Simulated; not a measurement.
# LiLaO2: the cell at several levels of theory

The task here is to estimate one member of a computed series from the others.

Code: an electronic-structure code. PAW datasets, plane waves, zero pressure. No spin polarisation. The prototype was imposed, so other structures may be more stable.

## The system as given

This is the cell as the run starts from it, not yet at rest; its lengths are not the crystal's.

The symmetry is P4/mmm (No. 123, tetragonal); conventional cell a = 3.206 Å, c = 4.535 Å, 11.66 Å³ an atom. Near Li stand 6 O at 2.27 Å; near O stand 2 Li at 2.27 Å and 4 La at 2.27 Å; near La stand 6 O at 2.27 Å; near O stand 2 La at 2.27 Å and 4 Li at 2.27 Å.

As a file:

```cif
data_structure
_symmetry_space_group_name_H-M 'P4/mmm'
_symmetry_Int_Tables_number 123
_cell_length_a 3.2065
_cell_length_b 3.2065
_cell_length_c 4.5347
_cell_angle_alpha 90.000
_cell_angle_beta 90.000
_cell_angle_gamma 90.000
_cell_volume 46.62
loop_
_atom_site_label
_atom_site_type_symbol
_atom_site_symmetry_multiplicity
_atom_site_Wyckoff_symbol
_atom_site_fract_x
_atom_site_fract_y
_atom_site_fract_z
_atom_site_occupancy
Li1 Li 1 a 0.00000 0.00000 0.00000 1
O1 O 1 b 0.00000 0.00000 0.50000 1
La1 La 1 d 0.50000 0.50000 0.50000 1
O2 O 1 c 0.50000 0.50000 0.00000 1
```

The first run:

The input, input.yaml:

```yaml
crystal:
  lattice:
    - [3.2064888364, 0.0, 0.0]
    - [0.0, 3.2064888364, 0.0]
    - [0.0, 0.0, 4.53466]
  atoms:
    - { symbol: Li, position: [0.0, 0.0, 0.0] }
    - { symbol: O, position: [0.0, 0.0, 0.5] }
    - { symbol: La, position: [0.5, 0.5, 0.5] }
    - { symbol: O, position: [0.5, 0.5, 0.0] }
kpoints:
  mp_grid: { grid: [8, 8, 6] }
hamiltonian:
  xc: pbe
scf:
  occupations: { method: fermi_dirac, width: 0.02 }
relax:
  f_tol: 0.005
  cell: {}
output:
  write_density: true
  write_potential: true
  elf: true
  volumetric_format: npy
```

The run is started by

```
dft run input.yaml --threads 2 --pin off --max-ram 2211MiB --backend cpu --events-out ev --progress --plain --runs-dir out
```

Among the steps run: Relaxation with PBE; r2SCAN: cell and atoms; PBEsol: cell and atoms; Relaxing with LDA; Relaxation with HSE06.

One of the session's tables, all rows but one given; the rest of the session is left out.

| level | a (Å) | c (Å) | volume (Å³/atom) |
| --- | --- | --- | --- |
| PBE | 3.577 | 4.598 | 14.703 |
| r2SCAN | 3.557 | 4.592 | 14.529 |
| PBEsol | 3.529 | 4.566 | 14.218 |
| LDA | 3.494 | 4.536 | 13.849 |
| HSE06 | ? | ? | ? |

Estimate the missing values for HSE06.

The run gave: a (Å): 3.549; c (Å): 4.578; volume (Å³/atom): 14.415. In the column «a (Å)» it lies between PBEsol (3.529) and r2SCAN (3.557).

In words: The first relaxation changed the volume by +26.1 % from the start. The volume runs from LDA (least) to PBE (most), a spread of 6.2 %, or 2.0 % in length if all axes shared it alike. The meshes differ: PBE 8×8×6, r2SCAN 6×6×6, PBEsol 6×6×6, LDA 6×6×6, HSE06 4×4×4.

Wall time of the runs with 4 atoms in the input: LDA relaxation, 8.3 s; PBEsol relaxation, 8.6 s; r2SCAN relaxation, 17 s; PBE relaxation, 21 s; HSE06 relaxation, 70 s. They ran on 2 threads (processor not recorded). The times give a sense of scale, and aren't a controlled comparison. The program was a development build.
